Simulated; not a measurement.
The calculation used an electronic-structure code, DFT PBE, scalar-relativistic, plane waves, PAW, and for the lanthanide a 4f-in-core norm-conserving potential. Cutoff 660 eV, Γ-centred meshes of about 0.25 Å⁻¹ or finer for metals and 0.3 Å⁻¹ for insulators (2π included), Gaussian smearing. No spin polarisation.

Relaxed structures of PrW2I2, with energies over the first row. Coordination counts I atoms around Pr and W (those within 1.25 times the shortest such distance or 1.15 times the sum of covalent radii, 1.27 where that leaves under three; a plus sign parts nearer from farther groups; the shortest distance is added where it exceeds 1.18 times the sum of covalent radii).

```csv
#,form,sites,V (Å³/atom),coordination,ΔE (meV/atom)
1,R-3m,Pr 3b; W 6c; I 6c,26.2,"Pr 6, W 3",0
2,I4/mmm,Pr 2a; W 4d; I 4e,33.5,"Pr 8, W 4 from 4.7 Å",301
```

A further structure, relaxed alike:

```
Pr W I
1.0
     2.17090    1.25337   10.07608
    -2.17090    1.25337   10.07608
     0.00000   -2.50674   10.07608
Pr W I
1 2 2
Direct
  0.00697 0.00697 0.00697
  0.74936 0.74936 0.74936
  0.41382 0.41382 0.41382
  0.14264 0.14264 0.14264
  0.60215 0.60215 0.60215
```

Q: Where does it fall in the ranking, and at what energy?

A: It is the lowest, 116 meV/atom below row 1, with space group R3m (No. 160) and 32.9 Å³/atom. Counting I atoms around Pr and W, this cell has Pr 3+1, W 3 and row 1 has Pr 6, W 3. Pr has 3 I at 3.31 Å, 6 W at 3.35–3.39 Å, 1 I at 4.10 Å and 6 Pr at 4.34 Å; W on its first site is surrounded by 3 W at 2.51 Å, 3 I at 3.09 Å and 3 Pr at 3.39 Å; around W on its second site lie 3 W at 2.51 Å, 3 I at 3.13 Å and 3 Pr at 3.35 Å; I on its first site is surrounded by 6 W at 3.09–3.13 Å and 1 Pr at 4.10 Å; 1 more site not described.

Even the lowest cell shown lies +0.13 eV/atom against the elements' standard structures at this level. No dispersion correction is applied, so the spacing and binding between layers, chains or molecules are poorly described (R3m, I4/mmm), and this can change margins and order among such cells. Spin–orbit coupling, which can matter for I and W, is left out. In R3m, R-3m, I4/mmm an odd number of valence electrons (the lanthanide is held trivalent, its 4f shell in the core) allows no gap without spin; another valence of the lanthanide, a larger cell or a magnetic state could open one. Cells relaxed within their symmetry can be saddle points. Some structure types and database cells were kept out of the candidates from the start, so a known form may be missing.

The lanthanide is trivalent by construction, without f bands, f moments or other valences. The reference runs of the other elements, and any phases without the lanthanide, used 420 eV, which shifts energies against them by under 10 meV/atom. The lanthanide's reference is the lowest of its hcp, dhcp and fcc cells.

Time and hardware: 3 of the runs behind this (PBE cell relaxation; inputs of 5 atoms) took 3.5 to 13 min of wall time each, on 1 to 4 threads of Intel Xeon Platinum 8259CL (Skylake/Cascade Lake). Launch command of the longest: `dft run input.yaml --threads 1 --pin off --max-ram 2816MiB --backend cpu --events-out ev --progress --plain --runs-dir out`. The hosts were shared with other jobs. The program was a development build.
